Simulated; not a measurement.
The elements of this relaxed trial crystal are hidden behind letters.

```
lattice vectors (Å)
  -2.4129    2.4129    4.8122
   2.4129   -2.4129    4.8122
   2.4129    2.4129   -4.8122
fractional positions
X 0.5000 0.5000 0.0000
X 0.2500 0.7500 0.5000
X 0.7500 0.2500 0.5000
Z 0.0000 0.0000 0.0000
Q 0.7596 0.7596 0.0000
Q 0.2404 0.2404 0.0000
Q 0.0000 0.5000 0.5000
Q 0.5000 0.0000 0.5000
```

Method: DFT PBE, scalar-relativistic, plane waves, PAW. Settings of the last relaxation (8-atom cell): 420 eV, 10×10×10 k points, Gaussian smearing of 0.10 eV, no spin polarisation.

```
Space group                                 : I4/mmm (No. 139)
Conventional cell                           : a = 4.826 Å, c = 9.624 Å
Volume per atom                             : 14.01 Å³
Density                                     : 5.41 g/cm³
Energy over the elements                    : −0.34 eV/atom
Gap on the 10×10×10 mesh of the 8-atom cell : 0 eV (a metal)
```

Energies are uncorrected and count from the elements' standard states at the same level.

Problem. X is a d-block element of period 5, Z is a d-block element of period 4 and Q is a p-block element of period 2. Which elements are they?

Solution. X = Zr, Z = Ti, Q = B, so the formula is Zr3TiB4. Density times volume gives a mean mass of 5.41 × 14.01/1.6605 = 45.6 u per atom, and this set has 45.6 u. Zr on a site of symmetry 4/mmm has 6 B at 2.41–2.50 Å, 8 Zr at 3.41 Å and 4 Ti at 3.41 Å; around Ti lie 6 B at 2.31–2.41 Å and 12 Zr at 3.41 Å; around B on a site of symmetry 4mm lie 1 Ti at 2.31 Å and 5 Zr at 2.41–2.50 Å; 2 more sites not described. Other sets within the hints have nearly the same mass, so mass alone doesn't settle it; this one was computed.

A later test with randomly moved atoms came back to the same energy, though modes that don't fit the test's cell weren't probed.

Wall-clock times with 8 atoms in the input, where recorded: PBE single point, 18 s; PBE cell relaxation (2 runs), 13 to 76 s each. They ran on one thread of Intel Xeon 6975P-C (Granite Rapids). Launch command: `dft run input.yaml --threads 1 --pin off --max-ram 2560MiB --backend cpu --events-out ev --progress --plain --runs-dir out`. Each time covers all that its run computed. The hosts were shared, and the program was a development build.
